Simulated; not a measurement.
This log comes from an electronic-structure code, run on an ordered 4-atom cell of AlGaP2 on the zincblende lattice (R3m). The cell was relaxed with r2SCAN and then strained (uniaxial +2.13 % along z, other directions held), with the atoms relaxed again with r2SCAN; k points keep the names of the unstrained zone.

The cell given to it:
```
Al Ga P
1.0
     1.93255    1.11576    6.44576
    -1.93255    1.11576    6.44576
     0.00000   -2.23151    6.44576
Al Ga P
1 1 2
Direct
  0.99974 0.99974 0.99974
  0.49947 0.49947 0.49947
  0.37539 0.37539 0.37539
  0.87540 0.87540 0.87540
```

The log, with set-up remarks and timings taken out:
```
scf.n_extra_bands = 5 over 13 filled bands (N_el = 26.0): the run solves 18 bands
Functional definition: HSE06
Crystal: 4 atoms, lattice volume = 83.392 Å³
Basis set: ecut = 420 eV, 1653 PW (Γ), FFT grids on a1−a3, a2−a3, a3
Bands: 18, of which v1, the nominal top of the filled ones, is band 13 counted from 1 (12 counted from 0)
Symmetry: 6 space group operations
Space group: R3m (ITA 160)
k-points: 32 of 216 (time reversal used)
[warm-up without exact exchange]
SCF 1 stopped early in 3 iterations: F = -5833.964771 eV  dr2 = 1.39e-4
[exact exchange on]
Exchange kernel: α = 0.2500, screened, ω = 0.2079 Å⁻¹, Wigner–Seitz truncation, v(0) = 1046.6830 eV·Å³, q-mesh 6×6×6
SCF 2 stopped early in 7 iterations: F = -5836.022755 eV  dr2 = 9.98e-7
hybrid outer 1: dexx = +1.142e-2 eV, tail = 2.59e-5 eV
SCF 3 converged in 6 iterations: F = -5836.022617 eV  dr2 = 2.66e-10
hybrid outer 2: dexx = +7.268e-7 eV, tail = 1.28e-8 eV, Δε = 1.68e-3 eV, ΔF = 2.45e-3 eV/Å
hybrid SCF converged: 2 outer / 13 inner (+3 warm-up)
Free energy (F): -5836.022617 eV
Fermi energy:    5.386338 eV
--- Forces (eV/Å), atoms counted from 1 ---
  atom   1  Al      0.00000      0.00000    -0.01765
  atom   2  Ga      0.00000      0.00000      0.00598
  atom   3  P       0.00000      0.00000    -0.02890
  atom   4  P       0.00000      0.00000      0.04056
--- Stress (GPa, compression-positive) ---
       -0.551260       0.000000       0.000000
        0.000000      -0.551260       0.000000
        0.000000       0.000000      -3.541774
  P = ⅓ Tr σ = -1.5481 GPa (-15.481 kbar)
--- Band table (eV; the first three rows and the last of 32) ---
  k-point 0: bands = […, -1.2354, 4.3995, 4.3995, 5.2020, 5.3863, 5.3863, 8.0759, 9.0242, 10.2840, 10.5181, …]
  k-point 1: bands = […, -0.9786, 2.7858, 3.5086, 4.0669, 4.8119, 4.8145, 9.1640, 9.7844, 9.9837, 11.1915, …]
  k-point 2: bands = […, -0.7655, 1.0640, 1.3236, 3.5702, 3.6898, 3.9444, 8.8230, 9.2460, 10.5918, 11.7785, …]
  k-point 31: bands = […, 1.1783, 1.7543, 4.6557, 4.6557, 4.9925, 4.9925, 8.6739, 9.3242, 11.1856, 11.1856, …]
```

bands.tsv, columns around the gap (it counts bands from 0):
```tsv
# k_distance	band_8	band_9	band_10	band_11	band_12	band_13	band_14	band_15	band_16
# fermi_ev = 5.386338
# [0, 0, 0] at k_distance = 0.000000
# [-0.5, -0.5, -0.5] at k_distance = 0.487389
# [-0.5, -0.1875022501, -0.8124977499] at k_distance = 1.503396
# [-0.1875022501, 0.1875022501, -0.5] at k_distance = 1.848857
# [0, 0, -0.5] at k_distance = 2.458473
# [0, 0.343751125, -0.343751125] at k_distance = 3.041159
# [-0.343751125, 0, -0.656248875] at k_distance = 3.371339
# [-0.5, 0, -0.5] at k_distance = 3.879342
# levels_relative_to = fermi_ev
0.000	-0.987	-0.987	-0.184	0.000	0.000	2.690	3.638	4.898	5.132
0.487	-3.632	-0.731	-0.731	-0.394	-0.394	3.288	3.938	5.799	5.799
1.503	-5.715	-3.813	-3.729	-2.112	-2.096	3.270	3.749	6.415	6.682
1.849	-5.715	-3.813	-3.729	-2.112	-2.096	3.270	3.749	6.415	6.682
2.458	-5.615	-3.274	-3.074	-1.968	-1.844	3.297	3.485	5.732	5.806
3.041	-5.685	-4.053	-3.579	-2.281	-2.019	3.133	4.630	5.243	6.915
3.371	-5.685	-4.053	-3.579	-2.281	-2.019	3.133	4.630	5.243	6.915
3.879	-6.176	-2.689	-2.526	-1.134	-1.061	2.181	2.525	3.233	5.518
```
In order the rows are Γ, T, H₂, H₀, L, S₀, S₂, F.

**Question.** What input produced it? Give the YAML.

**Answer.**
```yaml
crystal:
  # lattice and atoms as above
kpoints:
  mp_grid: { grid: [6, 6, 6] }
  band_path:
    path:
      - [0.0, 0.0, 0.0]
      - [-0.5, -0.5, -0.5]
      - [-0.5, -0.1875022501, -0.8124977499]
      - [-0.1875022501, 0.1875022501, -0.5]
      - [0.0, 0.0, -0.5]
      - [0.0, 0.343751125, -0.343751125]
      - [-0.343751125, 0.0, -0.656248875]
      - [-0.5, 0.0, -0.5]
    npoints: 1
hamiltonian:
  xc: hse06
scf:
  occupations: { method: fixed }
  n_extra_bands: 5
output:
  forces: true
  stress: true
  eigenvalues: true
```
The exchange loop shows exact exchange. A single point prints forces and stress when the output block asks for them. This is the file that was run; thresholds and some counts can't be read off the log exactly.

Values at 0 K without nuclear motion; spin polarisation is off, and the phase may be a hypothetical one.

The stress of a hybrid is loosely converged in these runs.

Timing: the HSE06 single point behind this (4 atoms in its input) needed 2.5 min of wall time on 4 threads (processor not recorded). The program was a development build.
